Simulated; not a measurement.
An input:

```yaml
crystal:
  lattice:
    - [2.78507671, 0.0, 0.0]
    - [-1.392538355, 2.4119471823, 0.0]
    - [0.0, 0.0, 4.9670476459]
  atoms:
    - { symbol: W, position: [0.3333333333, 0.6666666667, 0.25] }
    - { symbol: W, position: [0.6666666667, 0.3333333333, 0.75] }
hamiltonian:
  xc: revpbe
  pseudopotentials:
    kind: paw
    paw:
      W: "pseudopotentials/W.paw"
basis:
  ecutwfc: 420
  fft_grid_basis: typed
kpoints:
  mp_grid: { grid: [21, 21, 11], shift: [0, 0, 0] }
magnetization:
  spin_polarized: false
scf:
  occupations: { method: fermi_dirac, width: 0.1 }
output:
  write_density: true
  write_potential: true
  elf: true
  volumetric_format: npy
```

Output

```
Engine: dft, aarch64-unknown-linux-gnu
Pseudopotentials: kind: paw
Pseudopotential: W, paw, valence charge 14, recommended cutoff 420 eV (normal) 
Functional definition: revPBE
  parameter kappa = 1.245
  parameter beta = 0.06672455060314922
  exchange = pbe_x(kappa = kappa, mu = beta*pi^2/3)
  correlation = pbe_c(beta = beta)
Crystal: 2 atoms, lattice volume = 33.366 Å³
Basis set: ecut = 420 eV, 677 PW (Γ)
Bands: 18, of which v1, the nominal top of the filled ones, is band 14 counted from 1 (13 counted from 0)
Symmetry: 24 space group operations
Space group: P63/mmc (ITA 194), of the structure as read, at distance tolerance 3.2e-5 Å
k-points: 288 of 4851
Non-local potential: W, projectors of the file, l = 0: 3, l = 1: 2, l = 2: 2, l = 3: 1
PAW form: soft (Blöchl's): semilocal exchange-correlation on the pseudo side does not see the compensation charge
PAW frozen core: W, regenerated for the run's functional, and the local potential with it (the file was generated under x = pbe(κ = 0.804, μ = 0.2195149727645171), c = pbe(β = 0.06672455060314922))
PAW one-centre angular grid: W, 590 points (default); XC on 64 Gauss nodes
Initial density: superposition of atomic densities (neutral atoms: chi_scale 0, normalization atom), corrected by the library's trained network
Initial wavefunctions: pseudopotential atomic-orbital guess
Functional: x = revpbe(κ = 1.245, μ = 0.2195149727645171), c = pbe(β = 0.06672455060314922)
SCF iter   1: F=—  HF=-20786.810408 eV  |F-HF|=—  |Δ(HF+E_count)|=         —  Δρ=6.61e-3  dr2=1.15e-2  ethr=1.77e-3  ⟨swp⟩=5.0  Hψ=21824  notcnv=0
SCF iter   2: F=—  HF=-20786.809555 eV  |F-HF|=—  |Δ(HF+E_count)|=   8.53e-4  Δρ=4.22e-3  dr2=5.06e-3  ethr=4.12e-5  ⟨swp⟩=1.1  Hψ=7534  notcnv=0
SCF iter   3: F=—  HF=-20786.808508 eV  |F-HF|=—  |Δ(HF+E_count)|=   1.05e-3  Δρ=5.28e-4  dr2=5.18e-5  ethr=1.81e-5  ⟨swp⟩=2.0  Hψ=6938  notcnv=0
SCF iter   4: F=—  HF=-20786.808505 eV  |F-HF|=—  |Δ(HF+E_count)|=   2.95e-6  Δρ=1.16e-4  dr2=4.11e-6  ethr=1.85e-7  ⟨swp⟩=2.0  Hψ=8694  notcnv=0
SCF iter   5: F=—  HF=-20786.808505 eV  |F-HF|=—  |Δ(HF+E_count)|=   8.22e-7  Δρ=2.77e-5  dr2=1.13e-7  ethr=1.47e-8  ⟨swp⟩=2.1  Hψ=7030  notcnv=0
SCF iter   6: F=-20786.808505 eV  HF=-20786.808505 eV  |F-HF|=1.46e-10  |Δ(HF+E_count)|=   4.93e-8  Δρ=2.88e-6  dr2=1.64e-9  ethr=3.57e-10  ⟨swp⟩=2.4  Hψ=11842  notcnv=0
SCF 1 converged in 6 iterations: F = -20786.808505 eV  dr2 = 1.64e-9
SCF converged after 6 iterations
Free energy (F): -20786.808505 eV
Harris-Foulkes:  -20786.808505 eV  (|F-HF|=1.46e-10)
Internal energy: -20786.740516 eV  (E = F + TS)
E sigma→0 (E₀):  -20786.774510 eV
Entropy (-TS):   -0.067989 eV (-33.995 meV/atom)
Fermi energy:    21.051787 eV
--- Per-component energies (eV) ---
  E_band       = -193.579673
  E_kinetic    = 897.418024
  E_local      = -1277.869065  (includes V_loc(G=0)·N_el)
  E_nonlocal   = 0.294123
  E_hartree    = 455.400966
  E_xc         = -533.066220
  E_vxc        = -475.710793  (∫ρ·V_xc dr)
  E_paw        = -17142.502335  (= ΣΔE_a)
  E_vpaw       = -248.512864  (= ΣTr[D̂ρ^β])
  E_aug_tail   = -0.000120  (compensation charges beyond the density's cutoff)
  E_ewald      = -3186.390883
  E_core_change = -0.025006  (= ΣΔE_core)
  E_smearing   = -0.067989  (= −TS)
  E_closure    = 0.000000  (closes the sum)
  Σ components = -20786.808505   (vs F -20786.808505, Δ=0.00e0)
--- Band table (eV; the first three rows and the last of 288) ---
  k-point 0: bands = ["-52.6857", "-52.6198", "-17.4114", "-16.5494", "-16.3562", "-16.3562", "-16.2687", "-16.2687", "12.0624", "15.2271", "19.3841", "20.6374", "20.6374", "20.6983", "21.1957", "21.1957", "23.0470", "23.0470"]
  k-point 1: bands = ["-52.6844", "-52.6212", "-17.3948", "-16.5678", "-16.3545", "-16.3545", "-16.2705", "-16.2705", "12.1399", "15.2048", "19.3500", "20.5252", "20.6258", "20.6258", "21.1654", "21.1654", "23.1202", "23.1202"]
  k-point 2: bands = ["-52.6805", "-52.6251", "-17.3463", "-16.6214", "-16.3493", "-16.3493", "-16.2757", "-16.2757", "12.3671", "15.1252", "19.2562", "20.0963", "20.6011", "20.6011", "21.0821", "21.0821", "23.3248", "23.3248"]
  k-point 287: bands = ["-52.5449", "-52.5449", "-17.1977", "-17.1977", "-17.0912", "-17.0606", "-16.6788", "-16.6788", "17.6678", "17.6678", "18.1539", "18.3901", "19.6874", "19.6874", "21.5470", "21.8390", "25.2934", "25.2934"]
```

The run behind this (2 atoms in its input) took 4.6 s of wall time on 2 threads of Arm Neoverse V1. The host was shared with other jobs. The program was a development build.
